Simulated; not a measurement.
# GdTe (rocksalt): the equilibrium volume, part 2 of 3

Aim: the volume at which the pressure of GdTe (rocksalt) vanishes. This structure was made by substitution into a known type, so it needn't be the compound's stable form.

DFT PBE+U (U_eff = 6 eV on Gd 4f), scalar-relativistic, plane waves, PAW.

## Step 4: Next volume: 30.142 Å³/atom

input.yaml

```yaml
crystal:
  lattice:
    - [0.0, 3.1121384869, 3.1121384869]
    - [3.1121384869, 0.0, 3.1121384869]
    - [3.1121384869, 3.1121384869, 0.0]
  atoms:
    - { symbol: Gd, position: [0.5, 0.5, 0.5], spin: 7.86 }
    - { symbol: Te, position: [0.0, 0.0, 0.0] }
basis:
  ecutwfc: 420
  ecutrho_ratio: 4
kpoints:
  mp_grid: { grid: [8, 8, 8] }
hamiltonian:
  xc: pbe
  hubbard:
    sites:
      - { species: Gd, l: f, u_eff: 6.0, starting_ns: start.occupation_matrices }
    ns_hold: { iters: 6 }
scf:
  occupations: { method: gaussian, width: 0.05 }
  lower_state_search: "off"
output:
  forces: true
  stress: true
  eigenvalues: true
  populations: true
  hubbard: { sites: [{ species: Gd, l: f }] }
magnetization:
  spin_polarized: true
```

The open shells start from the occupation matrices of the run at the neighbouring geometry (file start.occupation_matrices).

The run is started by

```
$ dft run input.yaml --threads 2 --pin off --max-ram 2662MiB --backend cpu --events-out ev --progress --plain --runs-dir out
```

What it wrote:

```text
Warning: RAYON_NUM_THREADS=2 ignored (pool sized by the plan → 2); use --threads N
Gd: projections on atomic orbitals take those of the free atom [Kr 4d10] 4f7 5s2 5p6 5d1 6s2, of charge +0.00 (hamiltonian.pseudopotentials.projection_atoms); the dataset's partial waves leave at most 2.5e-4 of an orbital's norm unspanned inside its sphere
Te: projections on atomic orbitals take those of the free atom [Kr] 4d10 5s2 5p4, of charge +0.00 (hamiltonian.pseudopotentials.projection_atoms); the dataset's partial waves leave at most 7.8e-6 of an orbital's norm unspanned inside its sphere
hamiltonian.hubbard.sites[].starting_ns: atoms 0 take their starting occupation matrices from start.occupation_matrices, whose run converged (SHA-256 )
Engine: dft, aarch64-unknown-linux-gnu
Pseudopotentials: kind: paw
Pseudopotential: Gd, paw, valence charge 18, recommended cutoff 420 eV (normal), Gd.paw
Pseudopotential: Te, paw, valence charge 16, recommended cutoff 420 eV (normal), Te.paw
Functional definition: PBE
  parameter kappa = 0.804
  parameter beta = 0.06672455060314922
  exchange = pbe_x(kappa = kappa, mu = beta*pi^2/3)
  correlation = pbe_c(beta = beta)
Crystal: 2 atoms, lattice volume = 60.285 Å³
Basis set: ecut = 420 eV, 1243 PW (Γ), exchange–correlation on 60×60×60 points (8 copies of the dense FFT grid, shifted against one another)
Bands: 26, of which v1, the nominal top of the filled ones, is band 17 counted from 1 (16 counted from 0)
Symmetry: 48 space group operations
Space group: Fm-3m (ITA 225), of the structure as read, at distance tolerance 3.9e-5 Å
Magnetic group: BNS 225.116 (UNI 1618), of the structure as read, at distance tolerance 3.9e-5 Å
k-points: 29 of 512
Non-local potential: Gd, projectors of the file, l = 0: 3, l = 1: 2, l = 2: 2, l = 3: 3
Non-local potential: Te, projectors of the file, l = 0: 2, l = 1: 2, l = 2: 2, l = 3: 2
PAW form: soft (Blöchl's): semilocal exchange-correlation on the pseudo side does not see the compensation charge
PAW one-centre angular grid: Gd, 590 points (default); XC on 64 Gauss nodes
PAW one-centre angular grid: Te, 590 points (default); XC on 64 Gauss nodes
Initial density: superposition of atomic densities (chi_scale 0.1, normalization cell, long waves kept (reshape's long-wave potential 0.00 eV rms))
Starting moments: Σ|m| = 7.86 μB on 1 of 2 sites
Initial wavefunctions: pseudopotential atomic-orbital guess
Functional: x = pbe(κ = 0.804, μ = 0.2195149727645171), c = pbe(β = 0.06672455060314922)
SCF iter   1: F=—  HF=-16312.076231 eV  |F-HF|=—  |Δ(HF+E_count)|=         —  Δρ=1.92e-1 (↑1.69e-1 ↓1.92e-1)  dr2=1.47e0  dr2_m=1.79e1  M=7.747 μB ∫|m|=7.988 μB  β_m=1.00  ethr=3.10e-3  ⟨swp⟩=5.9  Hψ=7036  notcnv=0
preconditioner: auto → none  [insulator: Δε(μ)=0.072 eV  Ē_g=8.656 eV  σ=0.050 eV  W_gap=0.64  n_scr=14 (ndim 8)  ℏωp=19.1 eV  f_vac=0.000  D(μ)=0.98/eV (n_scr^D=0)  ε∞_Penn≈5.9]
SCF iter   2: F=—  HF=-16308.573376 eV  |F-HF|=—  |Δ(HF+E_count)|=    3.50e0  Δρ=2.35e-2 (↑9.71e-3 ↓2.35e-2)  dr2=1.86e-1  dr2_m=1.01e-1  M=7.403 μB ∫|m|=7.575 μB  β_m=0.30  ethr=3.10e-3  ⟨swp⟩=2.7  Hψ=3531  notcnv=0  defer=89
SCF iter   3: F=—  HF=-16311.918750 eV  |F-HF|=—  |Δ(HF+E_count)|=    3.35e0  Δρ=1.24e-2 (↑8.15e-3 ↓1.24e-2)  dr2=2.53e-2  dr2_m=4.69e-2  M=7.395 μB ∫|m|=7.540 μB  β_m=0.30  ethr=5.46e-4  ⟨swp⟩=2.3  Hψ=2903  notcnv=0  defer=90
SCF iter   4: F=—  HF=-16313.411528 eV  |F-HF|=—  |Δ(HF+E_count)|=    1.49e0  Δρ=7.47e-3 (↑5.59e-3 ↓7.47e-3)  dr2=6.86e-3  dr2_m=2.12e-2  M=7.391 μB ∫|m|=7.519 μB  β_m=0.30  ethr=7.45e-5  ⟨swp⟩=2.6  Hψ=3154  notcnv=0  defer=94
SCF iter   5: F=—  HF=-16314.090747 eV  |F-HF|=—  |Δ(HF+E_count)|=   6.79e-1  Δρ=4.85e-3 (↑3.99e-3 ↓4.85e-3)  dr2=6.45e-4  dr2_m=1.07e-2  M=7.384 μB ∫|m|=7.503 μB  β_m=0.30  ethr=2.02e-5  ⟨swp⟩=2.5  Hψ=3027  notcnv=0  defer=94
SCF iter   6: F=—  HF=-16314.399662 eV  |F-HF|=—  |Δ(HF+E_count)|=   3.09e-1  Δρ=2.96e-3 (↑2.96e-3 ↓2.95e-3)  dr2=3.98e-5  dr2_m=4.82e-3  M=7.374 μB ∫|m|=7.485 μB  β_m=0.30  ethr=1.90e-6  ⟨swp⟩=2.4  Hψ=2769  notcnv=0  defer=94
Mixer restart at iter 6: flushing history
spin-set hold released at iteration 6 (site moments contracting): the magnetisation degrees of freedom join the quasi-Newton model from the next iteration; the mixer history was flushed
SCF iter   7: F=—  HF=-16314.551721 eV  |F-HF|=—  |Δ(HF+E_count)|=   1.52e-1  Δρ=1.99e-3 (↑1.99e-3 ↓1.91e-3)  dr2=2.64e-5  dr2_m=2.10e-3  M=7.362 μB ∫|m|=7.468 μB  β_m=0.30  ethr=1.17e-7  ⟨swp⟩=3.0  Hψ=3407  notcnv=0  defer=94
Mixer restart at iter 7: flushing history
SCF iter   8: F=—  HF=-16314.702754 eV  |F-HF|=—  |Δ(HF+E_count)|=         —  Δρ=9.92e-4 (↑9.92e-4 ↓8.18e-4)  dr2=4.52e-5  dr2_m=4.50e-4  M=7.320 μB ∫|m|=7.416 μB  β_m=0.30  ethr=7.77e-8  ⟨swp⟩=3.8  Hψ=4173  notcnv=0  defer=93
SCF iter   9: F=—  HF=-16314.702970 eV  |F-HF|=—  |Δ(HF+E_count)|=   2.15e-4  Δρ=7.52e-4 (↑7.52e-4 ↓6.29e-4)  dr2=2.17e-5  dr2_m=2.62e-4  M=7.314 μB ∫|m|=7.408 μB  β_m=0.65  ethr=7.77e-8  ⟨swp⟩=2.0  Hψ=2624  notcnv=0  defer=90
SCF iter  10: F=—  HF=-16314.703467 eV  |F-HF|=—  |Δ(HF+E_count)|=   4.98e-4  Δρ=1.79e-4 (↑1.79e-4 ↓1.69e-4)  dr2=1.79e-6  dr2_m=1.62e-5  M=7.291 μB ∫|m|=7.383 μB  β_m=0.75  ethr=6.39e-8  ⟨swp⟩=2.9  Hψ=2621  notcnv=0  defer=90
SCF iter  11: F=—  HF=-16314.703548 eV  |F-HF|=—  |Δ(HF+E_count)|=   8.05e-5  Δρ=9.50e-5 (↑9.06e-5 ↓9.50e-5)  dr2=1.11e-6  dr2_m=4.58e-6  M=7.284 μB ∫|m|=7.375 μB  β_m=0.87  ethr=5.26e-9  ⟨swp⟩=2.9  Hψ=2621  notcnv=0  defer=90
SCF iter  12: F=—  HF=-16314.703579 eV  |F-HF|=—  |Δ(HF+E_count)|=   3.08e-5  Δρ=3.82e-5 (↑3.82e-5 ↓2.14e-5)  dr2=2.26e-6  dr2_m=1.73e-7  M=7.278 μB ∫|m|=7.368 μB  β_m=0.74  ethr=3.26e-9  ⟨swp⟩=3.2  Hψ=2714  notcnv=0  defer=90
SCF iter  13: F=—  HF=-16314.703578 eV  |F-HF|=—  |Δ(HF+E_count)|=   3.41e-7  Δρ=8.67e-6 (↑8.67e-6 ↓6.79e-6)  dr2=2.50e-7  dr2_m=1.07e-8  M=7.277 μB ∫|m|=7.367 μB  β_m=0.61  ethr=3.26e-9  ⟨swp⟩=2.3  Hψ=2468  notcnv=0  defer=86
SCF iter  14: F=-16314.703578 eV  HF=-16314.703578 eV  |F-HF|=7.27e-9  |Δ(HF+E_count)|=   6.00e-8  Δρ=2.28e-6 (↑2.21e-6 ↓2.28e-6)  dr2=1.79e-10  dr2_m=2.70e-9  M=7.277 μB ∫|m|=7.367 μB  ethr=2.94e-10  ⟨swp⟩=10.6  Hψ=7137  notcnv=0
SCF 1 converged in 14 iterations: F = -16314.703578 eV  dr2 = 1.79e-10
SCF converged after 14 iterations
Magnetization: 7.2772 μB (20.6386 up, 13.3614 down)
Absolute magnetization: 7.3678 μB (∫|ρ↑−ρ↓|, with the PAW one-centre terms)
Spin contamination: 0.0119 ħ² per cell (⟨S²⟩ above its minimum at these occupations)
Per-site moments (μB) at R_I (Å): [(7.1442058586500865, 1.2837571258462501), (-0.04314062797240681, 1.2837571258462501)]
Free energy (F): -16314.703578 eV
Harris-Foulkes:  -16314.703578 eV  (|F-HF|=7.27e-9)
Internal energy: -16314.701632 eV  (E = F + TS)
E sigma→0 (E₀):  -16314.702605 eV
Entropy (-TS):   -0.001947 eV (-0.973 meV/atom)
Fermi energy:    13.049562 eV
--- Per-component energies (eV) ---
  E_band       = -276.583632
  E_kinetic    = 586.576553
  E_local      = -3233.475065  (includes V_loc(G=0)·N_el)
  E_nonlocal   = -24.740668
  E_hartree    = 1628.886962
  E_xc         = -359.561443
  E_vxc        = -359.822397  (∫ρ·V_xc dr)
  E_hubbard    = 0.081790  (on-site DFT+U / exact-exchange correction)
  E_vhub       = -20.904895  (the Hubbard potential's part of the band-sum identity)
  E_paw        = -11110.398796  (= ΣΔE_a)
  E_vpaw       = -481.990323  (= ΣTr[D̂ρ^β])
  E_aug_tail   = -0.000185  (compensation charges beyond the density's cutoff)
  E_ewald      = -3802.070779
  E_smearing   = -0.001947  (= −TS)
  E_closure    = -0.000000  (closes the sum)
  Σ components = -16314.703578   (vs F -16314.703578, Δ=0.00e0)
--- Specified on-site occupations, and those of the state reported ---
  electrons in the specified blocks: 7.0230 specified, 7.0228 found
  site 0 (l=f) ↓: largest change of an orbital's occupation 0.0000; electrons 0.0253 specified, 0.0251 found; spectral distance 0.0001
  site 0 (l=f) ↑: largest change of an orbital's occupation 0.0000; electrons 6.9977 specified, 6.9977 found; spectral distance 0.0000
--- Forces (eV/Å), atoms counted from 1 ---
  atom   1  Gd     0.00000000    -0.00000000    -0.00000000
  atom   2  Te    -0.00000000     0.00000000     0.00000000
  max |Σ_I F_I| component: 6.88e-29 eV/Å
--- Stress (GPa, compression-positive) ---
        0.300301       0.000000      -0.000000
        0.000000       0.300301       0.000000
        0.000000       0.000000       0.300301
  P = ⅓ Tr σ = 0.3003 GPa (3.003 kbar)
--- Band table (eV; the first three rows and the last of 58) ---
  k-point 0 ↑: bands = ["-33.5865", "-24.7060", "-24.7060", "-24.6811", "-24.6811", "-24.6811", "-10.9196", "-10.9196", "-10.9196", "0.0374", "3.6681", "3.6681", "3.6681", "3.6954", "3.7256", "3.7256", "3.7256", "10.9793", "10.9793", "10.9793", "12.5337", "12.5337", "12.5337", "13.1252", "13.1252", "14.0613"]
  k-point 1 ↑: bands = ["-33.5859", "-24.7061", "-24.7061", "-24.6811", "-24.6810", "-24.6810", "-10.9392", "-10.9201", "-10.9201", "0.1662", "3.6729", "3.6736", "3.6736", "3.6985", "3.7218", "3.7218", "3.7259", "9.9288", "10.3985", "10.3985", "12.7760", "12.7760", "12.7882", "13.9153", "13.9153", "15.0192"]
  k-point 2 ↑: bands = ["-33.5844", "-24.7063", "-24.7063", "-24.6809", "-24.6807", "-24.6807", "-10.9857", "-10.9213", "-10.9213", "0.5005", "3.6872", "3.6872", "3.6913", "3.7072", "3.7128", "3.7128", "3.7264", "8.4372", "9.5969", "9.5969", "13.0861", "13.3279", "13.3279", "15.4422", "15.4422", "16.5003"]
  k-point 28 ↓: bands = ["-30.4337", "-24.7150", "-24.7131", "-24.6899", "-24.6899", "-24.6888", "-8.6939", "-8.6939", "-8.6594", "0.9528", "8.6697", "8.8385", "8.8385", "14.0318", "14.0318", "14.8941", "14.9447", "14.9515", "14.9515", "15.0448", "15.1574", "15.2481", "15.2481", "16.3630", "16.4378", "19.6224"]
Occupation matrices written to <dir>
--- Löwdin populations: 2 sites ---
  site symbol       q [e]    m [muB]
     0     Gd     17.8742     7.3424
     1     Te     16.0545    -0.0699
  spilling = 0.002095 (of n_electrons = 34.000000)
--- Occupation matrices: 1 shell (run DFT+U table (all-electron-ortho-atomic); ε = 4.17e-4) ---
  Gd0 f_4F: site group Oh (m-3m)
  Gd0 f_4F up     Tr n = 6.9977  λ = 1.000 1.000 1.000 1.000 1.000 1.000 1.000  [7× z3 0.14 (T1u 0.43) T1u(0.43)]
  Gd0 f_4F dn     Tr n = 0.0251  λ = 0.002 0.002 0.002 0.002 0.005 0.005 0.005  [xyz 1.00 (A2u 1.00) A2u(1.00) | 3× z(x2-y2) 0.33 (T2u 1.00) T2u(1.00) | 3× z3 0.33 (T1u 1.00) T1u(1.00)]
  specified occupation → Gd0 f_4F up: matrix, ‖Δ‖_F = 0.0000, Tr Δ = -0.0000, displaced = 0.0000, d_λ = 0.0000; orbital distance = 0.0000
  specified occupation → Gd0 f_4F dn: matrix, ‖Δ‖_F = 0.0001, Tr Δ = +0.0002, displaced = 0.0001, d_λ = 0.0001; orbital distance = 0.0000
  Tr n, λ and their labels are of the run-group-symmetrised matrices; stabiliser: 48 of 96 elements of G0×{1,Θ} (closed), max defect 4.2e-15 at τ = 8.8e-5
```

Run time: 6.6 s. Hardware: 2 threads of Arm Neoverse V1, shared host; peak memory 0.43 GiB.

Read off: volume 30.142 Å³/atom, pressure 0.30 GPa, metallic, moments in the atoms' spheres Gd 7.14 μB.

[end of part 2 of 3]
